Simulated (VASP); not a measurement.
# SiH₂O: convergence, molecular dynamics at constant energy

SiH₂O, molecule in box, 4 atoms in the cell. PBE, molecular dynamics; PAW potentials O, Si, H (PBE set). VASP 6.6.1.

Wanted: spread of the conserved energy within 0.5 meV/atom.

Ensemble: NVE; Starting temperature (K): 600; Hydrogen mass (amu): natural.

POSCAR:
```
SiH2O
1.0
   10.0000000000      0.0000000000      0.0000000000
    0.0000000000     12.0000000000      0.0000000000
    0.0000000000      0.0000000000     12.0000000000
O Si H
1 1 2
Direct
    0.4651450000      0.5538458300      0.6110750000
    0.4927950000      0.5202041700      0.4915250000
    0.5374550000      0.4072208300      0.4572666700
    0.4784650000      0.5962791700      0.3945916700
```

## Time step (fs)

| Time step (fs) | Spread of the conserved energy (meV/atom) |
|---|---|
| 3 | 26.99 |
| 2 | 7.60 |
| 1.5 | 3.87 |
| 1 | 1.61 |
| 0.75 | 0.89 |
| 0.5 | 0.40 |
| 0.25 (reference) | 0.11 |

Chosen: 0.5, the loosest value from which every tighter one stays within the tolerance.

## All choices together

| Input | Spread of the conserved energy (meV/atom) |
|---|---|
| chosen settings | 0.40 |
| reference settings throughout | 0.11 |

The tolerance is met.

## The input

INCAR:
```
GGA = PE
PREC = Normal
ENCUT = 400
EDIFF = 1E-6
NELMIN = 4
NELM = 60
ALGO = Normal
LREAL = Auto
LASPH = T
ISMEAR = 0
SIGMA = 0.05
ISYM = 0
LWAVE = F
LCHARG = F
IBRION = 0
NSW = 80
POTIM = 0.5
TEBEG = 600
MDALGO = 1
ANDERSEN_PROB = 0.0
ISIF = 0
RANDOM_SEED = 768971 0 0
NCORE = 4
```

KPOINTS:
```
k-points
0
Gamma
  1 1 1
```

Commands:
```
cat potpaw_PBE.64/O/POTCAR potpaw_PBE.64/Si/POTCAR potpaw_PBE.64/H/POTCAR > POTCAR
mpirun -np 4 vasp_gam > vasp.out
```

Limits: 40 fs of 4 atoms are too short for converged averages; so short a run can't show a slow drift of the energy.

The chosen input took VASP 6.6.1 148 s on 4 cores (Intel Xeon Platinum 8488C (Sapphire Rapids)), a shared host.

## An input that fails: time step far too long

It runs to its end, but against the unchanged starting input it is off by 2854.90 meV/atom in the spread of the conserved energy.

Changes against the starting input:
```
- NSW = 80
- POTIM = 0.5
+ NSW = 20
+ POTIM = 5
```
